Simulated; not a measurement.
# ThSi2 in the MoSi2-type structure

Method: PBE, scalar-relativistic; no spin polarisation; PAW, 420 eV, 14×14×14 k-mesh, Gaussian smearing of 0.05 eV. The datasets are the program's generated set soft_2.

```yaml
crystal:
  lattice:
    - [-1.72465, 1.72465, 5.15810]
    - [1.72465, -1.72465, 5.15810]
    - [1.72465, 1.72465, -5.15810]
  atoms:
    - { symbol: Th, position: [0.00000, 0.00000, 0.00000] }
    - { symbol: Si, position: [0.29531, 0.29531, 0.00000] }
    - { symbol: Si, position: [0.70469, 0.70469, 0.00000] }
```

The start was a prototype's sites filled with these elements. The Crystallography Open Database lists the compound in space group P6/mmm, so this is a trial structure.

The cell is relaxed to zero pressure at this level.

The cell has space group I4/mmm (read at 0.01 Å). In it the stress is 0.00, 0.00, 0.00, 0.00, 0.00, 0.00 GPa and the largest force component 0.000 eV/Å. Each change below starts from this cell, without further relaxation. Stress is in GPa, positive in compression, in the order xx, yy, zz, yz, xz, xy; energies are counted from the cell above and are free energies with the smearing's entropy, which match forces and stress in a metal.

Problem. What happens when atom 2 (Si) is moved by 0.20 Å along x?

Solution. The energy changes by 56.1 meV per cell, and the force on it along the shift is -0.557 eV/Å (−F/u = 2.78 eV/Å²). Stress: 0.31, 1.88, 0.32, 0.00, 0.91, 0.00.
| atom | Fx (eV/Å) | Fy | Fz |
| --- | --- | --- | --- |
| Th1 | 0.248 | 0.000 | 0.084 |
| Si2 | -0.557 | 0.000 | 0.036 |
| Si3 | 0.309 | 0.000 | -0.121 |
In a harmonic crystal the energy would rise by −½F·u = ½ × 2.78 × 0.20² eV = 55.7 meV, which matches.

Problem. What happens when atom 1 (Th) is moved by 0.05 Å along z?

Solution. The energy changes by 9.3 meV per cell, and the force on it along the shift is -0.370 eV/Å (−F/u = 7.40 eV/Å²). Stress: 0.07, 0.07, 0.19, 0.00, 0.00, 0.00.
```tsv
atom	Fx (eV/Å)	Fy	Fz
Th1	0.000	0.000	-0.370
Si2	0.000	0.000	0.191
Si3	0.000	0.000	0.179
```
In a harmonic crystal the energy would rise by −½F·u = ½ × 7.40 × 0.05² eV = 9.3 meV, which matches.

Problem. What stress follows from an engineering strain of -2 % in yz, atoms carried along?

Solution. 0.08, -0.01, 0.03, 0.82, 0.00, 0.00 GPa; the energy changes by 3.1 meV per cell.
```
atom  Fx (eV/Å)      Fy      Fz
 Th1      0.000   0.000   0.000
 Si2      0.000  -0.034  -0.002
 Si3      0.000   0.034   0.002
```
The change of the stress over the strain gives a clamped-atom stiffness of about 41 GPa for this component.
In a harmonic crystal the energy would rise by V(½Cε² − σ₀ε), with σ₀ the stress of the unstrained cell, = 3.2 meV, which matches.

Problem. What stress follows from an engineering strain of -1 % in yz, atoms carried along?

Solution. 0.03, 0.00, 0.01, 0.41, 0.00, 0.00 GPa; the energy changes by 0.8 meV per cell.
| atom | Fx (eV/Å) | Fy | Fz |
| --- | --- | --- | --- |
| Th1 | 0.000 | 0.000 | 0.000 |
| Si2 | 0.000 | -0.017 | 0.000 |
| Si3 | 0.000 | 0.017 | 0.000 |
The change of the stress over the strain gives a clamped-atom stiffness of about 41 GPa for this component.

Problem. All atoms and the cell are disturbed at random:
```xyz
3
Lattice="-1.7369 1.6850 5.2324 1.7410 -1.8208 5.2792 1.6884 1.7723 -5.2778" Properties=species:S:1:pos:R:3 pbc="T T T"
Th   -0.0070    0.0201    0.0352
Si   -0.0113   -0.0837    3.0482
Si    0.0224   -0.0722    7.4283
```
Give the energy change, the stress and the forces.

Solution. 50.0 meV per cell; stress 0.63, -0.55, -3.61, 1.03, -0.08, 0.14 GPa.
```tsv
atom	Fx (eV/Å)	Fy	Fz
Th1	0.024	-0.067	-0.348
Si2	0.146	0.244	0.514
Si3	-0.170	-0.177	-0.167
```

Problem. All atoms and the cell are disturbed at random:
```xyz
3
Lattice="-1.7184 1.7149 5.1024 1.6668 -1.7095 5.0833 1.7601 1.7512 -5.1006" Properties=species:S:1:pos:R:3 pbc="T T T"
Th   -0.0546   -0.1052   -0.1511
Si    0.0881   -0.0178    3.0129
Si   -0.0851    0.1284    7.3239
```
Give the energy change, the stress and the forces.

Solution. 443.4 meV per cell; stress 4.88, 3.47, 11.19, 0.41, 1.40, -2.01 GPa.
```tsv
atom	Fx (eV/Å)	Fy	Fz
Th1	0.354	0.190	2.269
Si2	-0.951	0.443	-0.018
Si3	0.597	-0.634	-2.252
```

These numbers lack spin–orbit coupling.

Run times: 7 timed runs behind this (PBE single point; inputs of 3 atoms) needed 12 to 65 s of wall time each (median 46 s), on 2 threads of Arm Neoverse V1. Launch command: `dft run input.yaml --threads 2 --pin off --max-ram 3072MiB --backend cpu --events-out ev --progress --plain --runs-dir out`. The hosts were shared with other jobs. The program was a development build.
